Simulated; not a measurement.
Na2BrF, ordered on the rocksalt lattice (R-3m) with 4 atoms a cell at its r2SCAN geometry, run at 2 levels of theory. The calculation is non-magnetic, and the structure need not be a phase that has been made.

The PBE+SOC input:
```yaml
crystal:
  lattice:
    - [1.8798687414, 1.0853427239, 6.1277262743]
    - [-1.8798687414, 1.0853427239, 6.1277262743]
    - [0.0, -2.1706854478, 6.1277262743]
  atoms:
    - { symbol: F, position: [1.0, 0.0, 0.0] }
    - { symbol: Br, position: [0.5, 0.5, 0.5] }
    - { symbol: Na, position: [0.2673390865, 0.2673390865, 0.2673390865] }
    - { symbol: Na, position: [0.7326609135, 0.7326609135, 0.7326609135] }
kpoints:
  mp_grid: { grid: [8, 8, 8] }
  band_path:
    path:
      - [0.0, 0.0, 0.0]
      - [0.5, 0.5, 0.5]
      - [0.8124190097, 0.1875809903, 0.5]
      - [0.5, -0.1875809903, 0.1875809903]
      - [0.5, 0.0, 0.0]
      - [0.3437904952, -0.3437904952, 0.0]
      - [0.6562095048, 0.0, 0.3437904952]
      - [0.5, 0.0, 0.5]
    npoints: 1
hamiltonian:
  xc: pbe
scf:
  occupations: { method: fixed }
  n_extra_bands: 10
magnetization:
  noncollinear: true
  spin_orbit: true
output:
  forces: true
  stress: true
  eigenvalues: true
```

Main results, then, where recorded, the levels near the gap in eV from the Fermi energy (columns number the bands from 0), one row a point of the path (Γ, T, H₂, H₀, L, S₀, S₂, F):
```
Crystal: 4 atoms, lattice volume = 75.014 Å³
Symmetry: 12 space group operations + 12 with time reversal
Magnetic group: BNS 166.98 (UNI 1328)
```
```
Basis set: ecut = 420 eV, 1479 PW (Γ), FFT grids on a1−a3, a2−a3, a3
Bands: 42, of which v1, the nominal top of the filled ones, is band 32 counted from 1 (31 counted from 0)
k-points: 65 of 512
Free energy (F): -6570.134428 eV
Fermi energy:    3.134489 eV
--- Forces (eV/Å), atoms counted from 1 ---
  atom   1  F       0.00000      0.00000      0.00000
  atom   2  Br      0.00000      0.00000      0.00000
  atom   3  Na      0.00000      0.00000    -0.02013
  atom   4  Na      0.00000      0.00000      0.02013
--- Stress (GPa, compression-positive) ---
        1.543786       0.000000       0.000000
        0.000000       1.543786       0.000000
        0.000000       0.000000       1.763253
  P = ⅓ Tr σ = 1.6169 GPa (16.169 kbar)
```
```tsv
band_24	band_25	band_26	band_27	band_28	band_29	band_30	band_31	band_32	band_33	band_34	band_35	band_36	band_37
-2.957	-2.957	-1.759	-1.759	-0.342	-0.342	0.000	0.000	2.982	2.982	6.642	6.642	9.634	9.634
-2.954	-2.954	-2.571	-2.571	-0.364	-0.364	-0.009	-0.009	4.650	4.650	5.711	5.711	7.920	7.920
-3.090	-3.090	-2.255	-2.255	-1.943	-1.943	-1.514	-1.514	6.983	6.983	7.101	7.101	8.329	8.329
-3.090	-3.090	-2.255	-2.255	-1.943	-1.943	-1.514	-1.514	6.983	6.983	7.101	7.101	8.329	8.329
-2.984	-2.984	-2.911	-2.911	-1.757	-1.757	-0.772	-0.772	6.286	6.286	7.060	7.060	7.618	7.618
-3.081	-3.081	-2.261	-2.261	-1.970	-1.970	-1.520	-1.520	6.871	6.871	7.538	7.538	7.732	7.732
-3.081	-3.081	-2.261	-2.261	-1.970	-1.970	-1.520	-1.520	6.871	6.871	7.538	7.538	7.732	7.732
-3.084	-3.084	-2.471	-2.471	-1.551	-1.551	-0.752	-0.752	5.799	5.799	6.947	6.947	7.462	7.462
```

The PBE+SOC gap is direct at Γ: 2.98 eV.

Question: Another run on the same cell gave
```
Basis set: ecut = 500 eV, 1901 PW (Γ), FFT grids on a1−a3, a2−a3, a3
Bands: 21, of which v1, the nominal top of the filled ones, is band 16 counted from 1 (15 counted from 0)
k-points: 65 of 512
Free energy (F): -6585.944851 eV
Fermi energy:    2.554529 eV
--- Forces (eV/Å), atoms counted from 1 ---
  atom   1  F       0.00000      0.00000      0.00000
  atom   2  Br      0.00000      0.00000      0.00000
  atom   3  Na      0.00000      0.00000      0.00044
  atom   4  Na      0.00000      0.00000    -0.00044
--- Stress (GPa, compression-positive) ---
        0.009357       0.000000       0.000000
        0.000000       0.009357       0.000000
        0.000000       0.000000       0.002734
  P = ⅓ Tr σ = 0.0071 GPa (0.071 kbar)
```
```tsv
band_12	band_13	band_14	band_15	band_16	band_17	band_18
-2.974	-1.628	0.000	0.000	3.805	7.587	10.674
-2.971	-2.374	-0.009	-0.009	5.442	6.721	8.713
-3.063	-1.999	-1.842	-1.428	7.873	7.883	9.247
-3.063	-1.999	-1.842	-1.428	7.873	7.883	9.247
-2.980	-2.723	-1.605	-0.629	7.163	7.869	8.500
-3.055	-1.954	-1.920	-1.432	7.694	8.369	8.654
-3.055	-1.954	-1.920	-1.432	7.694	8.369	8.654
-3.079	-2.358	-1.408	-0.616	6.622	7.932	8.207
```
Which level of theory and mesh gave it?

Answer: It is r2SCAN, on 8×8×8; the blocks that differ from the first input, but for the band path:
```yaml
hamiltonian:
  xc: r2scan
scf:
  occupations: { method: fixed }
  n_extra_bands: 5
```
(magnetization left out)
r2SCAN gives a direct gap of 3.81 eV at Γ. The mean stress is close to zero (0.01 GPa).

Totals of different functionals, or with and without spin-orbit coupling, can't be compared.

Only the levels marked +SOC include spin-orbit coupling.

Time and hardware: 5 timed runs behind this (inputs of 4 atoms) needed 4.8 to 38 s of wall time each (median 29 s), on 2 threads (processor not recorded). Among them: PBE band structure, 4.8 s; r2SCAN single point, 7.5 s; PBE relaxation, 29 s; r2SCAN relaxation, 34 s. Each time covers all that its run computed. The program was a development build.
